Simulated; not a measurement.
All numbers below come from an electronic-structure code, DFT PBE, scalar-relativistic, plane waves, PAW. All cells share a 420 eV cutoff and Γ-centred k meshes spaced at most about 0.3 Å⁻¹ (about 0.25 or finer for metals, 2π included). No spin polarisation.

These are static total energies at zero pressure.

**Question.** Order these relaxed structures of AlGa3N2 by energy, lowest first, with the energy over the lowest of them.
A. Space group P4/mmm (No. 123), tetragonal, a = 2.899 Å, c = 10.093 Å. Around Al lie 2 N at 1.88 Å; Ga on a site of symmetry 4/mmm is surrounded by 2 Ga at 2.56 Å and 4 Ga at 2.90 Å; around Ga on a site of symmetry 4mm lie 4 N at 2.14 Å and 1 Ga at 2.56 Å; N has 1 Al at 1.88 Å and 4 Ga at 2.14 Å.
B. Space group Pm (No. 6), monoclinic, a = 4.816 Å, b = 3.214 Å, c = 5.839 Å, β = 90.1°. Al has 1 N at 1.92 Å and 1 Ga at 2.59 Å; Ga on its first site is surrounded by 3 N at 1.91–1.95 Å and 1 Ga at 2.62 Å; around Ga on its second site lie 3 N at 1.96 Å and 1 Al at 2.59 Å; N on its first site is surrounded by 1 Al at 1.92 Å and 3 Ga at 1.95–1.96 Å; 2 more sites not described.

**Answer.** B (0 meV/atom), A (235 meV/atom). Counting N atoms around Al and Ga (those within 1.25 times the shortest such distance or 1.15 times the sum of covalent radii; the shortest distance is added where it is long for a bond; a slash parts the counts of unlike sites): B has Al 1, Ga 1/3; A has Al 2, Ga 4/8 from 3.8 Å. Both come from invented guesses. The lowest form computed isn't among them: it has space group P3m1 (No. 156), 14.0 Å³/atom and lies 0.39 eV/atom below the best shown.

Cells relaxed within their symmetry can be saddle points. Some types were kept out of the candidates beforehand, so the set may lack a known form.
